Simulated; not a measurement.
# CuI: a single-point run

The task is a single-point run on CuI. The structure is shown as the input types it. The cell is built on a prototype (CsCl type) and needn't be the phase found in nature.

Method: density functional or hybrid calculation with the settings of its input, plane waves (as first typed).

1 further run of the same task is left out (it didn't finish).

### Step 1. The structure to begin with

It takes space group Pm-3m (No. 221, cubic). Conventional cell: a = 3.661 Å, b = 3.661 Å, c = 3.661 Å, α = 90.00°, β = 90.00°, γ = 90.00°. Around Cu (site symmetry m-3m) lie 8 I at 3.17 Å. I (site symmetry m-3m) has 8 Cu at 3.17 Å as nearest neighbours.

Structure file:

```
CELL_PARAMETERS angstrom
3.66139 0.00000 0.00000
0.00000 3.66139 0.00000
0.00000 0.00000 3.66139
ATOMIC_POSITIONS crystal
Cu 0.00000 0.00000 0.00000
I 0.50000 0.50000 0.50000
```

### Step 2. Input and run

input.yaml reads:

```yaml
crystal:
  lattice:
    - [3.6613896554, 0.0, 0.0]
    - [0.0, 3.6613896554, 0.0]
    - [0.0, 0.0, 3.6613896554]
  atoms:
    - { symbol: Cu, position: [0.0, 0.0, 0.0] }
    - { symbol: I, position: [0.5, 0.5, 0.5] }
kpoints:
  mp_grid: { grid: [6, 6, 6] }
hamiltonian:
  xc: pbe
scf:
  occupations: { method: fermi_dirac, width: 0.02 }
  n_extra_bands: 4
  max_iter: 99
output:
  forces: true
  stress: true
  eigenvalues: true
basis:
  ecutwfc: 40
```

On the command line:

```bash
$ dft run input.yaml --threads 4 --pin off --max-ram 3686MiB --backend cpu --events-out ev --progress --plain --runs-dir out
```

What happens when this is run?

The run converged and reported no error, with warnings (cutoff below recommended). It gives a pressure of -4892 GPa, which is large.

The suspect setting: basis.ecutwfc is 40. The basis cutoff is far too low: the plane waves can't represent the orbitals near the cores. The potentials' recommended cutoff is 420 eV.

The test: delete basis.ecutwfc (the default then holds).

Of two timed runs behind this (inputs of 2 atoms), the shorter took 0.9 s of wall time and the longer 1.6 s, on 4 threads (processor not recorded). For example: PBE single point, 1.6 s. The program was a development build.
